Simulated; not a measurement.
Forms of Ga₃P: one energy to predict

The calculation used DFT PBE, scalar-relativistic, plane waves, PAW. All cells share a 420 eV cutoff and Γ-centred k meshes spaced at most about 0.3 Å⁻¹ (about 0.25 or finer for metals, 2π included). No spin polarisation.

All energies are static (0 K, no zero-point motion). Rows are sorted by volume; energies count from the lowest form computed. Coordination counts Ga atoms around P (those within 1.25 times the shortest such distance or 1.15 times the sum of covalent radii, 1.27 where that leaves under three; a plus sign parts nearer from farther groups; the shortest distance is added where it exceeds 1.18 times the sum of covalent radii). The table shows 7 of 10 forms computed.

```csv
row,form,source,atoms,coordination,V (Å³/atom),gap on mesh (eV),ΔE (meV/atom)
1,Fmmm,invented,4,P 8,18.1,0,169
2,R-3m,invented,8,P 6,18.3,0,?
3,"Cu3Au (L1_2) type, Pm-3m",invented,4,P 12 from 3.0 Å,18.4,0,271
4,Pnma,invented,16,P 5,19.2,0,87
5,"Na3As type, P6_3/mmc",invented,8,P 5+6,19.4,0,318
6,P3m1,invented,8,P 4,20.8,0,40
7,P-4m2,invented,4,P 4,22.5,0,0
```

The cell of row 2:

```cif
data_structure
_symmetry_space_group_name_H-M 'P 1'
_symmetry_Int_Tables_number 1
_cell_length_a 5.2733
_cell_length_b 5.2733
_cell_length_c 5.2733
_cell_angle_alpha 89.575
_cell_angle_beta 89.575
_cell_angle_gamma 89.575
_cell_volume 146.63
loop_
_atom_site_label
_atom_site_type_symbol
_atom_site_fract_x
_atom_site_fract_y
_atom_site_fract_z
_atom_site_occupancy
Ga1 Ga 0.75034 0.31153 0.75034 1
Ga2 Ga 0.75034 0.75034 0.31153 1
Ga3 Ga 0.31153 0.75034 0.75034 1
Ga4 Ga 0.24966 0.68847 0.24966 1
Ga5 Ga 0.68847 0.24966 0.24966 1
Ga6 Ga 0.24966 0.24966 0.68847 1
P1 P 0.20346 0.20346 0.20346 1
P2 P 0.79654 0.79654 0.79654 1
```

Problem. How far above the lowest form does the open row lie?

Solution. 204 meV/atom, which puts it above row 1 and below row 3. Counting Ga atoms around P, row 2 has P 6 and the lowest form (row 7) has P 4.

An observed structure of this formula, if there is one, may be missing.

Cells relaxed within their symmetry can be saddle points. Some candidate types were left out of the draw beforehand, so a known form may be missing.

The two four-coordinate forms lie lowest and the five-coordinate Pnma form comes next, while denser packing around P costs energy. The likely reason is directional covalency: with four Ga neighbours, P can form localised sp³-type bonds much as in zinc-blende GaP, and the surplus Ga electrons go into Ga–Ga bonding and metallic states, consistent with the absence of a gap. In the R-3m cell the six Ga neighbours sit in nearly opposite pairs that must share the same P p orbitals, which weakens each bond.

Coordination alone does not fix the order, however. Eight-coordinate Fmmm lies below six-coordinate R-3m, and the Na3As type is highest despite its intermediate volume. That type suits strongly electropositive cations, whereas Ga and P differ only modestly in electronegativity, so ionic packing probably gains little here.

The ranking supports a preference for low P coordination at this composition, but not the existence of Ga₃P as a compound, since separation into GaP and elemental Ga, the expected outcome, was not tested.
